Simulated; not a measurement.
Theory: DFT PBE, scalar-relativistic, plane waves, PAW. All cells share a 420 eV cutoff and Γ-centred k meshes spaced at most about 0.3 Å⁻¹ (about 0.25 or finer for metals, 2π included). No spin polarisation.

Temperature and zero-point effects are left out.

Problem. Order these relaxed structures of AsSe3 by energy, lowest first, with the energy over the lowest of them.
A.

Space group R-3c:H (No. 167). a = 6.768 Å, b = 6.768 Å, c = 13.638 Å, α = 90.00°, β = 90.00°, γ = 120.00°
```
atom  site  symmetry       x       y       z
  As    6b       -3. 0.3333  0.6667  0.1667
  Se   18e        .2  0.9547  0.3333  0.0833
```

B.

Space group P-3 (No. 147). a = 8.047 Å, b = 8.047 Å, c = 4.466 Å, α = 90.00°, β = 90.00°, γ = 120.00°
```json
{"atom": "As", "site": "2d", "symmetry": "3..", "x": "0.3333", "y": "0.6667", "z": "0.6004"}
{"atom": "Se", "site": "6g", "symmetry": "1", "x": "0.4031", "y": "0.3570", "z": "0.1402"}
```

C.

Space group P4/mmm (No. 123). a = 2.751 Å, b = 2.751 Å, c = 12.290 Å, α = 90.00°, β = 90.00°, γ = 90.00°
```
atom  site  symmetry       x       y       z
  As    1a     4/mmm  0.0000  0.0000  0.0000
  Se    2g       4mm  0.0000  0.0000  0.2202
  Se    1b     4/mmm  0.0000  0.0000  0.5000
```

D.

Space group Pm-3m (No. 221). a = 5.095 Å, b = 5.095 Å, c = 5.095 Å, α = 90.00°, β = 90.00°, γ = 90.00°
| atom | site | symmetry | x | y | z |
| --- | --- | --- | --- | --- | --- |
| As | 1a | m-3m | 0.0000 | 0.0000 | 0.0000 |
| Se | 3d | 4/mm.m | 0.0000 | 0.0000 | 0.5000 |

Solution. B (0 meV/atom), C (50 meV/atom), A (182 meV/atom), D (584 meV/atom). Forms: B P-3; C P4/mmm; A R-3c; D ReO3 type, Pm-3m. Counting Se atoms around As (those within 1.25 times the shortest such distance or 1.15 times the sum of covalent radii): B has As 3; C has As 2; A has As 6; D has As 6. B holds Se–Se pairs (shortest 2.39 Å) (bonds between like non-metal atoms; other contacts aren't counted). All come from invented guesses. Shaken at random and relaxed again, C came back. The lowest form computed isn't among them: it has space group R-3m (No. 166), 25.6 Å³/atom and lies 75 meV/atom below the best shown. Even the lowest of the cells shown lies +0.07 eV/atom against the elements.

No dispersion correction is applied, so the spacing and binding between layers, chains or molecules are poorly described (P-3, P4/mmm), and this can change margins and order among such cells. In P4/mmm, Pm-3m an odd number of electrons in the primitive cell allows no gap without spin; a larger cell or a magnetic state could open one. Cells without such a test can be saddle points. Some types were kept out of the candidates beforehand, so the set may lack a known form.
